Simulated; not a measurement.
This trial cell of Nb2SiO was written down by chemical analogy (I4/mcm, No. 140). Its size is a guess.

```
Nb Si O
1.0
    -3.30000    3.30000    2.50000
     3.30000   -3.30000    2.50000
     3.30000    3.30000   -2.50000
Nb Si O
4 2 2
Cartesian
  4.3560 1.0560 0.0000
  2.2440 1.0560 2.5000
  1.0560 2.2440 0.0000
  -1.0560 2.2440 2.5000
  0.0000 0.0000 1.2500
  0.0000 0.0000 3.7500
  3.3000 0.0000 1.2500
  0.0000 3.3000 1.2500
```

Computed with DFT PBE, scalar-relativistic, plane waves, PAW. Cutoff 420 eV, Gaussian smearing, Γ-centred meshes. Cell and atoms relax first on a coarse mesh, the cell is then made exact in the group found at 0.06 to 0.08 Å, and last on a converged mesh; the steps can't lower the symmetry of their start. No spin polarisation.

A guess keeps its type if space group and coordination stay and the shape of the cell changes little (axis ratios within about 15 %, angles within 6°); the volume may change.

Problem. Does it keep its structure type, or change into something else?

Solution. It keeps its type. The symmetry stays I4/mcm (No. 140). The volume per atom grows by 3.5 %, from 13.6 to 14.1 Å³. The shortest distance goes from 1.95 Å (Nb–O) to 2.11 Å (Nb–O). The ratio c/a of the conventional cell changes by a factor of 1.03. Counting neighbours within 15 % of an atom's shortest distance, the start has Nb 2, O 4, Si 10 and the end Nb 2, O 4, Si 10.

The zero of energy is the elements' standard structures at the same level (O₂ as a molecule); no fitted shifts are applied.

Problem. At what energy does it end?

Solution. −0.91 eV/atom.

The last run used an 8×8×8 mesh for its 8-atom cell and Gaussian smearing of 0.10 eV. Symmetry constrained the relaxation, so the result can be a saddle point. Another cell of the same search, in P4/mmm, lies 181 meV/atom lower, so this cell isn't the stable form at this level.

Wall times, where recorded: PBE single point (8 atoms), 15 s; PBE cell relaxation (3 runs, 4 to 8 atoms), 16 s to 1.7 min each. They ran on one thread of Arm Neoverse V1. Launch command: `dft run input.yaml --threads 1 --pin off --max-ram 2560MiB --backend cpu --events-out ev --progress --plain --runs-dir out`. Each time covers all that its run computed. The hosts were shared, so the times are rough. The program was a development build.
